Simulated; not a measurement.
A calculation with the unnamed code. Plane-wave DFT: natural occupations of the f shells on orthogonalised atomic orbitals at the end of the run, rising, by spin; atoms or cell relaxed as the task says.

```
cell
1.0
    -4.6475    4.6475    4.6475
     4.6475   -4.6475    4.6475
     4.6475    4.6475   -4.6475
Gd Sn
4 12
Direct
  0.5000 0.0000 0.5000
  0.0000 0.5000 0.5000
  0.0000 0.0000 0.0000
  0.5000 0.5000 0.0000
  0.5000 0.2500 0.2500
  0.0000 0.7500 0.2500
  0.0000 0.2500 0.7500
  0.5000 0.7500 0.7500
  0.7500 0.7500 0.5000
  0.2500 0.2500 0.5000
  0.2500 0.7500 0.0000
  0.7500 0.2500 0.0000
  0.2500 0.5000 0.2500
  0.7500 0.0000 0.2500
  0.7500 0.5000 0.7500
  0.2500 0.0000 0.7500
```

Starting moments (μB): Gd number 1 7.55, Gd number 2 7.55, Gd number 3 7.55, Gd number 4 7.55; others 0.

- cell charge: 0 e
- spin: collinear
- scf start: atoms
- lower state search: off
- functional: PBEsol
- wave cutoff: 420 eV
- k mesh: 3, 3, 3
- k shift: 0, 0, 0 mesh steps
- gaussian smearing: 0.05 eV
- task: single point

Results:

```csv
shell atom,shell element,shell spin,shell occupation 1 (e),shell occupation 2 (e),shell occupation 3 (e),shell occupation 4 (e),shell occupation 5 (e),shell occupation 6 (e),shell occupation 7 (e)
1,Gd,up,1,1,1,1,1,1,1
1,Gd,down,0.01,0.02,0.02,0.02,0.05,0.05,0.05
2,Gd,up,1,1,1,1,1,1,1
2,Gd,down,0.01,0.02,0.02,0.02,0.05,0.05,0.05
3,Gd,up,1,1,1,1,1,1,1
3,Gd,down,0.01,0.02,0.02,0.02,0.05,0.05,0.05
4,Gd,up,1,1,1,1,1,1,1
4,Gd,down,0.01,0.02,0.02,0.02,0.05,0.05,0.05
```

Caveats: Gd without a U keeps its half-filled shell, but its 4f levels lie too near the Fermi level; occupations loosely converged; open f or d shells may hold a state above the lowest.

Wall time of the runs: PBEsol cell relaxation (4 atoms), 11 s; PBEsol single point (16 atoms), 13 s. They ran on 8 threads of Arm Neoverse V2. Launch command: `dft run input.yaml --threads 8 --pin off --max-ram 14336MiB --backend cpu --events-out ev --progress --plain --runs-dir out`. This isn't a like-for-like benchmark. The hosts were shared with other jobs. The program was a development build.
